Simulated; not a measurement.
# Two states of CoO

```xyz
4
Lattice="4.2691 2.1346 2.1346 2.1346 4.2691 2.1346 2.1346 2.1346 4.2691" Properties=species:S:1:pos:R:3 pbc="T T T"
Co    0.0000    0.0000    0.0000
Co    4.2691    4.2691    4.2691
O     2.1346    2.1346    2.1346
O     6.4037    6.4037    6.4037
```

Level: PBE, with U_eff = 3.06 eV on Co d (all-electron-ortho-atomic projectors); 420 eV; 7×7×7 Γ-centred mesh; gaussian occupations (width 0.0573 eV); the program, fixed geometry.

State A: Co1 up, Co2 down (collinear spin). State B: Co1 up, Co2 up (collinear spin).

Task: Compare the two self-consistent states.

Result: State A is lower by 50.6 meV an atom at zero smearing.

```tsv
state	free energy (meV/atom)	largest moment in a small sphere (μB)	net moment (μB/cell)	gap on mesh (eV)	pressure (GPa)	largest force (eV/Å)
A	0.0	2.52	0.00	2.22	4.3	0.00
B	50.6	2.60	6.00	1.30	7.0	0.08
```

Origin: a known structure type with other elements, at an estimated volume, so it need not be a known compound. Caveats: gaps of Fe, Co and Ni magnets come out low on these datasets; the state breaks the symmetry of the cell; an odd or shifted mesh can miss the band edges, so this level's true gap may be smaller.

Cost: of two timed runs behind this (inputs of 4 atoms), the shorter needed 24 s of wall time and the longer 55 s, on one thread (processor not recorded). The program was a development build.
